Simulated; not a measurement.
Two states of SrCrF₆

```
Sr F Cr
1.0
     3.62961    2.09620    2.33688
    -3.62948    2.09545    2.33736
    -0.00059   -4.19319    2.33850
Sr F Cr
1 6 1
Direct
  0.49932 0.49236 0.52046
  0.29017 0.87916 0.27974
  0.23295 0.23498 0.87817
  0.87478 0.28391 0.26753
  0.71324 0.14182 0.74598
  0.12749 0.72287 0.75825
  0.72480 0.74143 0.12705
  0.04165 0.96919 0.01240
```

Method: r2SCAN; PAW, plane waves to 500 eV, 4×4×4 (shifted by 0.5, 0.5, 0.5 steps) mesh, gaussian occupations (width 0.0128 eV), atoms fixed.

State A: Cr8 up (collinear spin). State B: no moments (no spin polarisation).

Compare the two self-consistent states.

State A is lower by 206.5 meV an atom at zero smearing.

```json
{"state": "A", "free energy (meV/atom)": "0.0", "largest moment in a small sphere (μB)": "1.57", "net moment (μB/cell)": "2.00", "gap on mesh (eV)": "0.67", "pressure (GPa)": "-3.1", "largest force (eV/Å)": "6.11"}
{"state": "B", "free energy (meV/atom)": "206.3", "largest moment in a small sphere (μB)": "0.00", "net moment (μB/cell)": "0.00", "gap on mesh (eV)": "metal", "pressure (GPa)": "-4.0", "largest force (eV/Å)": "5.93"}
```

Origin: a strained cell with displaced atoms, so it need not be a known compound. Caveats: an odd or shifted mesh can miss the band edges, so this level's true gap may be smaller; atoms or cell far from equilibrium; the Fermi level lies in a narrow band between gaps, which spin or distortion may split; the k mesh is coarse if the cell is a metal.

Run times: of two timed runs behind this (inputs of 8 atoms), the shorter took 71 s of wall time and the longer 94 s, on one thread (processor not recorded). The program was a development build.
